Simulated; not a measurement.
Method: DFT PBE, scalar-relativistic, plane waves, PAW. All cells share a 420 eV cutoff and Γ-centred k meshes spaced at most about 0.3 Å⁻¹ (about 0.25 or finer for metals, 2π included). Spin is collinear.

Each guess is relaxed in cell and atoms at zero pressure, on a coarse mesh first where it starts far from rest and then on a converged one. The steps can't lower the symmetry of the start, but it can rise. Energies are static (0 K, no zero-point motion).

Two unrelaxed guesses for EuZrF4:

Guess 1. (collinear spin from parallel moments)

```yaml
crystal:
  lattice:
    - [4.20336, 0.00000, 0.00000]
    - [0.00000, 4.20336, 0.00000]
    - [0.00000, 0.00000, 5.13256]
  atoms:
    - { symbol: Eu, position: [0.50000, 0.50000, 0.00000] }
    - { symbol: Zr, position: [0.50000, 0.50000, 0.50000] }
    - { symbol: F, position: [0.00000, 0.50000, 0.69947] }
    - { symbol: F, position: [0.50000, 0.00000, 0.69947] }
    - { symbol: F, position: [0.00000, 0.50000, 0.30053] }
    - { symbol: F, position: [0.50000, 0.00000, 0.30053] }
```

Guess 2. (collinear spin from parallel moments)

```yaml
crystal:
  lattice:
    - [3.77222, 0.00000, 0.00000]
    - [0.00000, 3.77222, 0.00000]
    - [0.00000, 0.00000, 5.33468]
  atoms:
    - { symbol: Eu, position: [0.00000, 0.00000, 0.00000] }
    - { symbol: Zr, position: [0.50000, 0.50000, 0.50000] }
    - { symbol: F, position: [0.50000, 0.00000, 0.72658] }
    - { symbol: F, position: [0.00000, 0.50000, 0.27342] }
    - { symbol: F, position: [0.50000, 0.00000, 0.27342] }
    - { symbol: F, position: [0.00000, 0.50000, 0.72658] }
```

Problem. Where do they end, and which end is lower?

Solution. Guess 2 ends lower, by 114 meV/atom. Guess 1: P4/mmm at 15.1 Å³/atom → P4/mmm at 14.7 Å³/atom; Guess 2: P4/mmm at 12.7 Å³/atom → P4/mmm at 15.1 Å³/atom. Counting F atoms around Eu and Zr (those within 1.25 times the shortest such distance or 1.15 times the sum of covalent radii, 1.27 where that leaves under three), the end of guess 1 and the end of guess 2 both have Eu 8, Zr 8. End of guess 1. Conventional cell: a = 3.783 Å, c = 6.175 Å. Eu is surrounded by 8 F at 2.61 Å and 2 Zr at 3.09 Å; Zr has 8 F at 2.29 Å and 2 Eu at 3.09 Å; F has 2 Zr at 2.29 Å, 5 F at 2.58–2.67 Å and 2 Eu at 2.61 Å. End of guess 2. Conventional cell: a = 4.023 Å, c = 5.603 Å. Around Eu lie 8 F at 2.53 Å and 8 Zr at 3.99 Å; Zr is surrounded by 8 F at 2.38 Å and 8 Eu at 3.99 Å; around F lie 2 Zr at 2.38 Å, 2 Eu at 2.53 Å, 1 F at 2.55 Å, 4 F at 2.84 Å and 1 F at 3.05 Å.

Ends held by symmetry can be saddle points. In such compounds of Eu a zero gap at this level may well be an artefact, since no Hubbard U is applied. Another magnetic order may lie lower.
